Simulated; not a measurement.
All numbers below come from DFT PBE, scalar-relativistic, plane waves, PAW. All cells share a 420 eV cutoff and Γ-centred k meshes spaced at most about 0.3 Å⁻¹ (about 0.25 or finer for metals, 2π included). No spin polarisation in the final relaxations.

These are static total energies at zero pressure.

Compare these two cells of CaAlO, each relaxed at this level.

A.

Space group P6_3/mmc (No. 194). a = 3.430 Å, b = 3.430 Å, c = 11.059 Å, α = 90.00°, β = 90.00°, γ = 120.00°
| atom | site | symmetry | x | y | z |
| --- | --- | --- | --- | --- | --- |
| Ca | 2a | -3m. | 0.0000 | 0.0000 | 0.0000 |
| Al | 2c | -6m2 | 0.3333 | 0.6667 | 0.2500 |
| O | 2d | -6m2 | 0.3333 | 0.6667 | 0.7500 |

B.

Space group Immm (No. 71). a = 3.816 Å, b = 4.844 Å, c = 7.231 Å, α = 90.00°, β = 90.00°, γ = 90.00°
| atom | site | symmetry | x | y | z |
| --- | --- | --- | --- | --- | --- |
| Ca | 2b | mmm | 0.5000 | 0.0000 | 0.0000 |
| Al | 2d | mmm | 0.0000 | 0.5000 | 0.0000 |
| O | 2c | mmm | 0.5000 | 0.5000 | 0.0000 |

Question: Which form is favoured at zero pressure, and by what margin per atom?

Answer: B is lower, by 90 meV/atom. A has space group P6_3/mmc (No. 194), 18.8 Å³/atom and no gap on its mesh; B has space group Immm (No. 71), 22.3 Å³/atom and no gap. Counting O atoms around Al and Ca (those within 1.25 times the shortest such distance or 1.15 times the sum of covalent radii, 1.27 where that leaves under three; the shortest distance is added where it exceeds 1.18 times the sum of covalent radii), A has Ca 6 from 3.4 Å, Al 3 and B has Ca 2, Al 2. The lower one is the more open, so pressure narrows the difference. In A, around Ca lie 6 Al at 3.40 Å, 6 O at 3.40 Å and 6 Ca at 3.43 Å; around Al lie 3 O at 1.98 Å, 6 Ca at 3.40 Å and 6 Al at 3.43 Å; around O lie 3 Al at 1.98 Å and 6 Ca at 3.40 Å. In B, around Ca lie 2 O at 2.42 Å, 4 Al at 3.08 Å, 2 Al at 3.62 Å and 2 Ca at 3.82 Å; Al has 2 O at 1.91 Å, 4 Ca at 3.08 Å and 2 Ca at 3.62 Å; O has 2 Al at 1.91 Å and 2 Ca at 2.42 Å. Both come from invented guesses. A third cell relaxed alike, in Pmma, lies 0.49 eV/atom below the lower of the two.

In Immm an odd number of electrons in the primitive cell allows no gap without spin; a larger cell or a magnetic state could open one. A magnetic state wasn't ruled out in cells without spin, among them P6_3/mmc. Cells relaxed within their symmetry can be saddle points.

Cost: 3 of the runs behind this (PBE cell relaxation; inputs of 3 to 6 atoms) took 40 s to 7.1 min of wall time each, on one thread of Intel Xeon at 2.5 GHz (Skylake/Cascade Lake). Launch command: `dft run input.yaml --threads 1 --pin off --max-ram 2560MiB --backend cpu --events-out ev --progress --plain --runs-dir out`. The hosts were shared, so the times are rough. The program was a development build.
